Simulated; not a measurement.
All numbers below come from an electronic-structure code, DFT PBE, scalar-relativistic, plane waves, PAW. All cells share a 420 eV cutoff and Γ-centred k meshes spaced about 0.3 Å⁻¹ or finer (0.25 for metals, 2π included). No spin polarisation.

Temperature and zero-point effects are left out.

Two forms of Mg2GeN3 were relaxed alike.

A.

Space group P-3m1 (No. 164). a = 3.003 Å, b = 3.003 Å, c = 7.729 Å, α = 90.00°, β = 90.00°, γ = 120.00°
| atom | site | symmetry | x | y | z |
| --- | --- | --- | --- | --- | --- |
| Mg | 2d | 3m. | 0.3333 | 0.6667 | 0.6674 |
| Ge | 1a | -3m. | 0.0000 | 0.0000 | 0.0000 |
| N | 2d | 3m. | 0.3333 | 0.6667 | 0.1438 |
| N | 1b | -3m. | 0.0000 | 0.0000 | 0.5000 |

B.

Space group Imm2 (No. 44). a = 3.029 Å, b = 9.948 Å, c = 4.991 Å, α = 90.00°, β = 90.00°, γ = 90.00°
```tsv
atom	site	symmetry	x	y	z
Mg	4d	m..	0.5000	0.1645	0.5118
Ge	2a	mm2	0.0000	0.0000	0.0077
N	4d	m..	0.5000	0.3449	0.7203
N	2b	mm2	0.5000	0.0000	0.7781
```

Question: Which is lower in energy, and by how much?

Answer: B is lower, by 91 meV/atom. A has Mg and Ge ordered on rock salt sites, space group P-3m1 (No. 164), 10.1 Å³/atom and no gap on its mesh; B has Mg and Ge ordered on zinc blende sites, space group Imm2 (No. 44), 12.5 Å³/atom and no gap. Counting N atoms around Ge and Mg (those within 1.25 times the shortest such distance or 1.15 times the sum of covalent radii, 1.27 where that leaves under three), A has Mg 6, Ge 6 and B has Mg 4, Ge 4. The lower one is the more open, so pressure narrows the difference. In A, Mg has 6 N at 2.16–2.27 Å; around Ge lie 6 N at 2.06 Å; N on a site of symmetry 3m is surrounded by 3 Ge at 2.06 Å and 3 Mg at 2.27 Å; 1 more site not described. In B, Mg has 4 N at 2.07–2.11 Å; Ge is surrounded by 4 N at 1.87–1.90 Å; N on a site of symmetry m is surrounded by 1 Ge at 1.87 Å and 3 Mg at 2.07–2.10 Å; 1 more site not described. Both come from trial cells of a structure search, whose lowest cell (Cmc2_1, 12.5 Å³/atom) lies 27 meV/atom below the lower of the two.

In P-3m1, Imm2 an odd number of electrons in the primitive cell allows no gap without spin; a larger cell or a magnetic state could open one. A magnetic state wasn't ruled out in cells without spin, among them P-3m1. With atoms moved at random, B came back. A had no clear such test and can be a saddle point. Some types were kept out of the candidates beforehand, so the set may lack a known form.

Timing: 3 of the runs behind this (PBE cell relaxation; inputs of 6 to 12 atoms) needed 14 s to 3.1 min of wall time each, on one thread of Intel Xeon 6975P-C (Granite Rapids). Launch command: `dft run input.yaml --threads 1 --pin off --max-ram 2560MiB --backend cpu --events-out ev --progress --plain --runs-dir out`. The hosts were shared with other jobs. The program was a development build.
